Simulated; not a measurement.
## A series in temperature on FePt3

All results are calculated. Harmonic vibrational free energy, entropy and heat capacity at constant volume, per atom, from the force constants of a q mesh, imaginary modes left out; plane waves with PAW datasets, Gamma-centred k mesh.

Structure of every row (space group Pm-3m, No. 221):
```
FePt3
1.0
      3.9117     0.0000     0.0000
      0.0000     3.9117     0.0000
      0.0000     0.0000     3.9117
Fe Pt
1 3
Direct
  0.00000 0.00000 0.00000
  0.50000 0.00000 0.50000
  0.00000 0.50000 0.50000
  0.50000 0.50000 0.00000
```

Settings of every row: functional PBE; dispersion none; spin collinear; wave cutoff 420 eV; k mesh 12x12x12; occupations gaussian; smearing width 0.2 eV; pressure 0 GPa; phonon method linear response; q mesh 2x2x2.

Atom:
| element | starting moment (μB) |
| --- | --- |
| Fe | 3.63 |
| Pt | 0.4 |
| Pt | 0.4 |
| Pt | 0.4 |

Limits: coarse q mesh; levels loosely converged; metal sensitive to the k mesh; no spin-orbit coupling, which can matter with elements this heavy; the cell comes from a prototype or a list of computed structures and needn't be the stable phase; with one magnetic atom in the cell only parallel moments are possible.

| row | temperature (K) | phonon heat capacity (kB/atom) | phonon entropy (kB/atom) | phonon free energy (meV/atom) |
| --- | --- | --- | --- | --- |
| 1 | 200 | ? | ? | ? |
| 2 | 300 | 2.896 | 4.699 | -41.2 |
| 3 | 400 | 2.941 | 5.539 | -85.5 |
| 4 | 500 | 2.962 | 6.198 | -136.1 |
| 5 | 600 | 2.973 | 6.739 | -191.9 |
| 6 | 700 | 2.98 | 7.198 | -252 |
| 7 | 800 | 2.985 | 7.596 | -315.8 |
| 8 | 900 | 2.988 | 7.948 | -382.8 |
| 9 | 1000 | 2.99 | 8.263 | -452.7 |

Question: what phonon heat capacity and phonon entropy should row 1 give?

Worked fit of phonon heat capacity. At high temperature a harmonic heat capacity falls short of its limit by a term in 1/T², so take t = (100 K / T)². The shown rows have t = 0.11111, 0.0625, 0.04, 0.02778, 0.02041, 0.01562, 0.01235, 0.01. Their means are 0.037471 and 2.9644 kB/atom; the sums about the means are S_tt = 0.008304 and S_ty = -0.007724, whose ratio is the slope. Least squares give phonon heat capacity = 2.9992 − 0.9302 × t kB/atom. All shown rows lie on it to the printed digit. The constant, 2.9992 kB/atom, is to be held against the harmonic limit of 3 k_B an atom. The withheld row has t = 0.25, so the fit gives 2.9992 − 0.9302 × (0.25) = 2.767 kB/atom.

The calculation gave 2.775 kB/atom. The fit lies 0.008 kB/atom (3.7 % of the column's range) below it; its largest miss of a shown row is 0.000 kB/atom. This row lies beyond the range of the fit.

Worked fit of phonon entropy. Entropy rises as the heat capacity times the change of ln T, so take t = ln(T / 300 K). The shown rows have t = 0, 0.2877, 0.5108, 0.6931, 0.8473, 0.9808, 1.0986, 1.204. Least squares give phonon entropy = 4.698 + 2.91973 × t + 0.03501 × t² kB/atom; a straight line predicts inner rows, each left out in turn, worse (root mean square 0.0046 against 0.0013 kB/atom). The rows lie off it by 0.001, -0.002, -0.001, 0.001, 0.001, 0.001, 0.000, -0.001. The withheld row has t = -0.4055, so the fit gives 4.698 + 2.91973 × (-0.4055) + 0.03501 × (-0.4055)² = 3.520 kB/atom.

The calculation gave 3.546 kB/atom. The fit lies 0.026 kB/atom (0.55 % of the column's range) below it; its largest miss of a shown row is 0.002 kB/atom. This row lies beyond the range of the fit.

The other values of row 1: phonon free energy -5.4 meV/atom.

Time and hardware: the PBE phonon run behind this took 6.9 min (wall time) on 4 threads of AMD EPYC 9R45 (Zen 5), with a peak memory of 4.3 GiB. The command was `dft run input.yaml --threads 4 --pin off --max-ram 8192MiB --backend cpu --events-out ev --progress --plain --runs-dir out`. The host was shared with other jobs. The program was a development build.
